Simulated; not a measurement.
Computed with DFT PBE, scalar-relativistic, plane waves, PAW. All cells share a 420 eV cutoff and Γ-centred k meshes spaced about 0.3 Å⁻¹ or finer (0.25 for metals, 2π included). No spin polarisation.

Relaxed forms of TePbS4:

Cell 1. Space group Amm2 (No. 38), orthorhombic, a = 7.730 Å, b = 8.547 Å, c = 4.776 Å. Te is surrounded by 4 S at 2.69 Å; Pb has 4 S at 2.91 Å and 4 S at 3.33 Å; around S lie 2 S at 2.45 Å, 1 Te at 2.69 Å, 1 Pb at 2.91 Å and 1 Pb at 3.33 Å.

Cell 2. Space group Imm2 (No. 44), orthorhombic, a = 5.287 Å, b = 8.465 Å, c = 9.112 Å. Te has 4 S at 2.67 Å and 1 Pb at 3.25 Å; Pb has 4 S at 2.97 Å and 1 Te at 3.25 Å; around S lie 1 S at 2.08 Å, 1 Te at 2.67 Å and 1 Pb at 2.97 Å.

Question: Order them by Kohn–Sham gap, widest first, and say which is lowest in energy.

Answer: Gaps on the mesh: 0.70 eV for cell 2, none for cell 1. Lowest in energy is cell 1; cell 2 lies 26 meV/atom higher. The widest gap doesn't belong to the lowest form. Counting S atoms around Pb and Te (those within 1.25 times the shortest such distance or 1.15 times the sum of covalent radii; a plus sign parts nearer from farther groups; the shortest distance is added where it is long for a bond): cell 1 (Amm2, 26.3 Å³/atom) has Te 4, Pb 4+4; cell 2 (Imm2, 34.0 Å³/atom) has Te 4, Pb 4 from 3.0 Å and S–S pairs (shortest 2.08 Å).

Gaps are read on each cell's k mesh and can be smaller between its points; Kohn–Sham gaps at this level usually fall short of measured ones, and a small gap can close altogether. Even the lowest cell shown lies +0.06 eV/atom against the elements' standard structures at this level. For metals, differences of a few meV/atom aren't resolved. These runs have no spin–orbit coupling, which can matter for Pb and Te. Cell 1 has imaginary phonons (to 477i cm⁻¹), so it is a saddle point at this level. Other cells relaxed within their symmetry can be saddle points. Some candidate types were left out of the draw beforehand, so a known form may be missing.

Wall times, where recorded: PBE cell relaxation (2 runs, 6 atoms), 3.3 to 4 min each on one thread; PBE phonon run, 15 min on 3 threads. They ran on AMD EPYC 7R43 (Zen 3). Launch command of the longest: `dft run input.yaml --threads 3 --pin off --max-ram 7680MiB --backend cpu --events-out ev --progress --plain --runs-dir out`. Each time covers all that its run computed. The hosts were shared, so the times are rough. The program was a development build.
